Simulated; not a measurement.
This run works on a generated trial structure, not on a known crystal.

Input and command of a plane-wave DFT calculation:

```yaml
crystal:
  lattice:
    - [4.311069681, 0.0, 0.0]
    - [-2.1555348405, 3.7334958612, 0.0]
    - [0.0, 0.0, 21.2760180751]
  atoms:
    - { symbol: Al, position: [0.6666666667, 0.3333333333, 0.1668373634] }
    - { symbol: In, position: [0.6666666667, 0.3333333333, 0.4972987649] }
    - { symbol: In, position: [0.6666666667, 0.3333333333, 0.8367073177] }
    - { symbol: In, position: [0.3333333333, 0.6666666667, 0.0065025951] }
    - { symbol: In, position: [0.3333333333, 0.6666666667, 0.3277985664] }
    - { symbol: In, position: [0.3333333333, 0.6666666667, 0.6669864826] }
    - { symbol: As, position: [0.6666666667, 0.3333333333, 0.2839535513] }
    - { symbol: As, position: [0.6666666667, 0.3333333333, 0.62314116] }
    - { symbol: As, position: [0.6666666667, 0.3333333333, 0.9624475043] }
    - { symbol: As, position: [0.3333333333, 0.6666666667, 0.1328965366] }
    - { symbol: As, position: [0.3333333333, 0.6666666667, 0.453606645] }
    - { symbol: As, position: [0.3333333333, 0.6666666667, 0.7928234327] }
basis:
  ecutwfc: 420
kpoints:
  mp_grid: { grid: [12, 12, 2] }
hamiltonian:
  xc: pbe
scf:
  occupations: { method: gaussian, width: 0.1 }
output:
  forces: true
  stress: true
  eigenvalues: true
  write_density: true
  write_potential: true
  elf: true
  volumetric_format: npy
relax:
  adjacent_minimum: "off"
  f_tol: 0.01
  max_steps: 80
  cell: { stress_tol: 0.05 }
```

```bash
dft run input.yaml --threads 1 --pin off --max-ram 2560MiB --backend cpu --events-out ev --progress --plain --runs-dir out
```

Processor: Intel(R) Xeon(R) Platinum 8375C CPU @ 2.90GHz (Ice Lake), 1 thread, on a host shared with other jobs.

Q: Estimate time, memory and problem size.

A: About 7.4 min, peak memory 1.2 GiB. It solves 95 bands at 38 k points (after reduction by symmetry) with about 6689 plane waves (on the last cell), in 30 SCF iterations over 4 ionic steps.
